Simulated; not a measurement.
# LaSb: the change of energy above zero pressure cell and dispersion energy with volume per atom

Plane-wave density functional theory, PAW datasets, Gaussian smearing 0.05 eV: one cell with all forces under 0.002 eV/angstrom; stress (xx yy zz yz xz xy) and pressure positive in compression; spin moments; energy counted from the lowest of this functional's runs near zero pressure. The results are calculated, by an electronic-structure code.

Cell of the first row (space group Fm-3m, No. 225):
```
cell vectors (Å)
   0.0000     3.1914     3.1914
   3.1914     0.0000     3.1914
   3.1914     3.1914     0.0000
atoms (fractions of the cell vectors)
La  0.50000  0.50000  0.50000
Sb  0.00000  0.00000  0.00000
```

Settings of every row: functional PBE; exact exchange fraction 0; fraction rule fixed; exchange screening 0 Å⁻¹; dispersion D3(BJ); spin treatment none; moment partition spheres; spin axis none; wave cutoff 420 eV; k mesh 6x6x6; SCF start atoms; lower state search light; symmetry use detected.

Atom first moment, atom hubbard u: 0 on all atoms.

Limits: no spin-orbit coupling, which matters for these elements.

| row | volume per atom (Å³) | energy above zero pressure cell (meV per atom) | dispersion energy (meV per atom) | pressure (GPa) |
| --- | --- | --- | --- | --- |
| 1 | 32.503 | 10.45 | -454.3 | 2.51 |
| 2 | 33.18 | 2.53 | -444.6 | 1.2 |
| 3 | 33.858 | 0 | -435.3 | 0 |
| 4 | 34.033 | 0.16 | -433 | -0.29 |
| 5 | 34.17 | 0.5 | -431.2 | -0.51 |
| 6 | 34.535 | ? | ? | ? |
| 7 | 35.212 | 9.02 | -417.8 | -2.07 |

Question: what energy above zero pressure cell and dispersion energy should row 6 give?

Worked fit of energy above zero pressure cell. Take u = (V_r/V)^(2/3) − 1 with V_r = 33.945 Å³ an atom, which is twice the finite (Eulerian) strain; such expansions in the strain, on which the Birch-Murnaghan equation of state is built, carry the rest volume and the bulk modulus. The shown rows have u = 0.02936, 0.01531, 0.00171, -0.00172, -0.00439, -0.02413. Least squares give energy above zero pressure cell = 0.039 − 45.62 × u + 13577 × u² + 1825 × u³ meV per atom; a parabola predicts inner rows, each left out in turn, worse (root mean square 0.0099 against 0.002 meV per atom). All shown rows lie on it to the printed digit. Its lowest point lies at u = 0.0017, or V = 33.86 Å³ an atom, and the curvature there gives the bulk modulus at fixed shape and fractions, B = (4/9)(1 + u)² E″(u)/V = 57.3 GPa. The withheld row has u = -0.01142, so the fit gives 0.039 − 45.62 × (-0.01142) + 13577 × (-0.01142)² + 1825 × (-0.01142)³ = 2.33 meV per atom.

The calculation gave 2.32 meV per atom. The fit lies 0.01 meV per atom (0.096 % of the column's range) above it, one unit of the last digit.

Worked fit of dispersion energy. Take u = (V_r/V)^(2/3) − 1 with V_r = 33.945 Å³ an atom, which is twice the finite (Eulerian) strain; such expansions in the strain, on which the Birch-Murnaghan equation of state is built, carry the rest volume and the bulk modulus. The shown rows have u = 0.02936, 0.01531, 0.00171, -0.00172, -0.00439, -0.02413. Least squares give dispersion energy = −434.16 − 681.2 × u − 152 × u² meV per atom; a straight line predicts inner rows, each left out in turn, worse (root mean square 0.051 against 0.032 meV per atom). All shown rows lie on it to the printed digit. The withheld row has u = -0.01142, so the fit gives −434.16 − 681.2 × (-0.01142) − 152 × (-0.01142)² = -426.4 meV per atom.

The calculation gave -426.4 meV per atom. The fit meets it to the printed digit.

The other values of row 6: pressure -1.09 GPa.

Timing: 7 timed runs behind this (inputs of 2 atoms) needed 0.54 to 0.65 s of wall time each (median 0.59 s), on 4 threads of Intel Xeon Platinum 8488C (Sapphire Rapids). Launch command: `dft run input.yaml --threads 4 --pin off --max-ram 6144MiB --backend cpu --events-out ev --progress --plain --runs-dir out`. The hosts were shared, so the times are rough. The program was a development build.
